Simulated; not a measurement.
## PbIO$_{3}$ in the program, relaxation

The command:

```bash
dft run input.yaml --threads 2 --pin off --max-ram 2560MiB --backend cpu --events-out ev --progress --plain --runs-dir out
```

The input file (plane waves):

```yaml
crystal:
  lattice:
    - [3.319969, 3.323915, 0.0]
    - [3.319969, -3.323915, 0.0]
    - [0.0, 0.0, -4.660357]
  atoms:
    - { symbol: Pb, position: [0.0, 0.0, 0.0] }
    - { symbol: O, position: [0.482, 0.038, 0.5] }
    - { symbol: O, position: [0.962, 0.518, 0.5] }
    - { symbol: O, position: [0.48, 0.52, 0.0] }
    - { symbol: I, position: [0.469, 0.531, 0.5] }
  symmetry: { tolerance: 0.0003 }
kpoints:
  mp_grid: { grid: [6, 6, 6], shift: [0, 0, 0] }
magnetization:
  spin_polarized: false
scf:
  occupations: { method: fermi_dirac }
  lower_state_search: "off"
hamiltonian:
  pseudopotentials: { kind: paw }
  xc: r2scan
basis:
  ecutwfc: 500
  fft_grid_basis: typed
relax:
  max_steps: 60
  cell: { p_target: 0.0 }
  f_tol: 0.03
output:
  forces: true
  stress: true
  eigenvalues: true
  bader: true
  populations: true
  elf: true
  write_potential: true
  volumetric_format: npy
  dos:
    e_range: [-12, 8]
    de: 0.05
    projected: { site_lists: { I: [I], O: [O], Pb: [Pb] } }
checkpoint:
  read: saved_state
```

Origin of the cell: a known structure type with other elements, at an estimated volume, so it need not be a known compound.

The smearing width isn't typed, so it takes its default of 0.1 eV.

The saved state is a converged single point of the same cell.

Steps («new basis» is an SCF on plane waves selected anew at the same cell):

| step | ΔF (meV/atom) | max force component (eV/Å) | P (GPa) | volume (Å³) | SCF iterations | step was |
| --- | --- | --- | --- | --- | --- | --- |
| 1 | 0.0 | 0.889 | -16.19 | 102.86 | 9 | accepted |
| 2 | -248.7 | 0.468 | -8.81 | 88.78 | 9 | accepted |
| 3 | -321.3 | 0.511 | 3.75 | 79.36 | 9 | accepted |
| 4 | -357.2 | 0.522 | 4.24 | 80.72 | 9 | accepted |
| 5 | -347.0 | 1.224 | -0.81 | 87.26 | 7 | rejected |
| 6 | -374.4 | 0.438 | 1.75 | 82.96 | 14 | accepted |
| 7 | -387.3 | 0.295 | 1.28 | 84.38 | 9 | accepted |
| 8 | -408.0 | 0.235 | 1.48 | 87.20 | 7 | accepted |
| 9 | -428.7 | 0.240 | -0.16 | 92.53 | 8 | accepted |
| 10 | -433.2 | 0.290 | 0.80 | 92.84 | 6 | accepted |
| 11 | -422.1 | 1.122 | -1.90 | 93.67 | 9 | rejected |
| 12 | -436.6 | 0.110 | -0.45 | 94.00 | 13 | accepted |
| 13 | -436.7 | 0.097 | -0.23 | 94.20 | 7 | accepted |
| 14 | -436.7 | 0.135 | 0.23 | 93.48 | 7 | rejected |
| 15 | -437.0 | 0.005 | -0.07 | 93.83 | 12 | accepted |
| 16 | -437.0 | 0.006 | 0.02 | 93.62 | 7 | accepted |
| 17 | -436.5 | 0.007 | 0.03 | 93.62 | 8 | new basis |

Step 1, with forces in eV/Å:

```xyz
5
Lattice="3.320 3.324 0.000 3.320 -3.324 0.000 0.000 0.000 -4.660" Properties=species:S:1:pos:R:3:forces:R:3 pbc="T T T" step=1
Pb    0.000    0.000    0.000    0.000    0.219    0.000
O     1.726    1.476   -2.330   -0.243   -0.291    0.000
O     4.914    1.476   -2.330    0.243   -0.291    0.000
O     3.320   -0.133    0.000    0.000   -0.526    0.000
I     3.320   -0.206   -2.330    0.000    0.889    0.000
```

Step 2, with forces in eV/Å:

```xyz
5
Lattice="3.158 3.163 0.000 3.158 -3.163 0.000 0.000 0.000 -4.444" Properties=species:S:1:pos:R:3:forces:R:3 pbc="T T T" step=2
Pb    0.000    0.017    0.000    0.000    0.468    0.000
O     1.595    1.397   -2.222   -0.108   -0.227    0.000
O     4.722    1.397   -2.222    0.108   -0.227    0.000
O     3.158   -0.180    0.000    0.000   -0.327    0.000
I     3.158   -0.144   -2.222    0.000    0.314    0.000
```

Step 3, with forces in eV/Å:

```xyz
5
Lattice="3.034 3.049 0.000 3.034 -3.049 0.000 0.000 0.000 -4.289" Properties=species:S:1:pos:R:3:forces:R:3 pbc="T T T" step=3
Pb    0.000    0.196    0.000    0.000    0.511    0.000
O     1.509    1.298   -2.145   -0.265   -0.230    0.000
O     4.560    1.298   -2.145    0.265   -0.230    0.000
O     3.034   -0.242    0.000    0.000   -0.471    0.000
I     3.034   -0.153   -2.145    0.000    0.420    0.000
```

Step 4, with forces in eV/Å:

```xyz
5
Lattice="3.039 3.077 0.000 3.039 -3.077 0.000 0.000 0.000 -4.316" Properties=species:S:1:pos:R:3:forces:R:3 pbc="T T T" step=4
Pb    0.000    0.378    0.000    0.000    0.064    0.000
O     1.468    1.262   -2.158   -0.214   -0.190    0.000
O     4.611    1.262   -2.158    0.214   -0.190    0.000
O     3.039   -0.325    0.000    0.000   -0.207    0.000
I     3.039   -0.159   -2.158    0.000    0.522    0.000
```

Step 6, with forces in eV/Å:

```xyz
5
Lattice="3.031 3.158 0.000 3.031 -3.158 0.000 0.000 0.000 -4.334" Properties=species:S:1:pos:R:3:forces:R:3 pbc="T T T" step=6
Pb    0.000    0.454    0.000    0.000    0.064    0.000
O     1.427    1.246   -2.167    0.039   -0.137    0.000
O     4.635    1.246   -2.167   -0.039   -0.137    0.000
O     3.031   -0.317    0.000    0.000   -0.228    0.000
I     3.031   -0.147   -2.167    0.000    0.438    0.000
```

Step 7, with forces in eV/Å:

```xyz
5
Lattice="2.989 3.241 0.000 2.989 -3.241 0.000 0.000 0.000 -4.356" Properties=species:S:1:pos:R:3:forces:R:3 pbc="T T T" step=7
Pb    0.000    0.532    0.000    0.000    0.026    0.000
O     1.424    1.239   -2.178    0.224   -0.165    0.000
O     4.553    1.239   -2.178   -0.224   -0.165    0.000
O     2.989   -0.351    0.000    0.000    0.009    0.000
I     2.989   -0.111   -2.178    0.000    0.295    0.000
```

Step 8, with forces in eV/Å:

```xyz
5
Lattice="2.935 3.363 0.000 2.935 -3.363 0.000 0.000 0.000 -4.417" Properties=species:S:1:pos:R:3:forces:R:3 pbc="T T T" step=8
Pb    0.000    0.654    0.000    0.000    0.053    0.000
O     1.457    1.215   -2.209    0.152   -0.065    0.000
O     4.414    1.215   -2.209   -0.152   -0.065    0.000
O     2.935   -0.376    0.000    0.000    0.235    0.000
I     2.935   -0.065   -2.209    0.000   -0.158    0.000
```

Step 9, with forces in eV/Å:

```xyz
5
Lattice="2.846 3.529 0.000 2.846 -3.529 0.000 0.000 0.000 -4.606" Properties=species:S:1:pos:R:3:forces:R:3 pbc="T T T" step=9
Pb    0.000    0.871    0.000    0.000    0.066    0.000
O     1.448    1.154   -2.303   -0.157   -0.059    0.000
O     4.245    1.154   -2.303    0.157   -0.059    0.000
O     2.846   -0.291    0.000    0.000   -0.188    0.000
I     2.846   -0.113   -2.303    0.000    0.240    0.000
```

Step 10, with forces in eV/Å:

```xyz
5
Lattice="2.802 3.529 0.000 2.802 -3.529 0.000 0.000 0.000 -4.695" Properties=species:S:1:pos:R:3:forces:R:3 pbc="T T T" step=10
Pb    0.000    0.894    0.000    0.000    0.074    0.000
O     1.401    1.133   -2.347   -0.290    0.123    0.000
O     4.203    1.133   -2.347    0.290    0.123    0.000
O     2.802   -0.293    0.000    0.000   -0.098    0.000
I     2.802   -0.093   -2.347    0.000   -0.222    0.000
```

Step 12, with forces in eV/Å:

```xyz
5
Lattice="2.813 3.478 0.000 2.813 -3.478 0.000 0.000 0.000 -4.804" Properties=species:S:1:pos:R:3:forces:R:3 pbc="T T T" step=12
Pb    0.000    0.865    0.000    0.000    0.110    0.000
O     1.377    1.126   -2.402    0.023   -0.045    0.000
O     4.248    1.126   -2.402   -0.023   -0.045    0.000
O     2.813   -0.313    0.000    0.000   -0.005    0.000
I     2.813   -0.070   -2.402    0.000   -0.015    0.000
```

Step 13, with forces in eV/Å:

```xyz
5
Lattice="2.819 3.478 0.000 2.819 -3.478 0.000 0.000 0.000 -4.804" Properties=species:S:1:pos:R:3:forces:R:3 pbc="T T T" step=13
Pb    0.000    0.886    0.000    0.000    0.058    0.000
O     1.374    1.105   -2.402    0.005    0.040    0.000
O     4.264    1.105   -2.402   -0.005    0.040    0.000
O     2.819   -0.290    0.000    0.000   -0.041    0.000
I     2.819   -0.073   -2.402    0.000   -0.097    0.000
```

Step 17, with forces in eV/Å:

```xyz
5
Lattice="2.810 3.467 0.000 2.810 -3.467 0.000 0.000 0.000 -4.804" Properties=species:S:1:pos:R:3:forces:R:3 pbc="T T T" step=17
Pb    0.000    0.880    0.000    0.000   -0.003    0.000
O     1.374    1.111   -2.402    0.003    0.002    0.000
O     4.247    1.111   -2.402   -0.003    0.002    0.000
O     2.810   -0.296    0.000    0.000    0.006    0.000
I     2.810   -0.080   -2.402    0.000   -0.007    0.000
```

* Free energy lowered by: 436.5 meV/atom
* Volume change: -8.98 %
* Final pressure: 0.03 GPa
* Relaxation steps listed: 17
* Formation energy (elements under the same functional, gases as molecules, uncorrected): -0.371 eV/atom

Caveats: no moments, though an odd count or open d shells may carry them; no spin-orbit coupling, though heavy elements are present; the relaxation held the start's symmetry, so the end may be a saddle point.

The run took 6.4 min on 2 threads of Arm Neoverse V2 (shared host), peak memory 0.67 GiB, from a saved density.
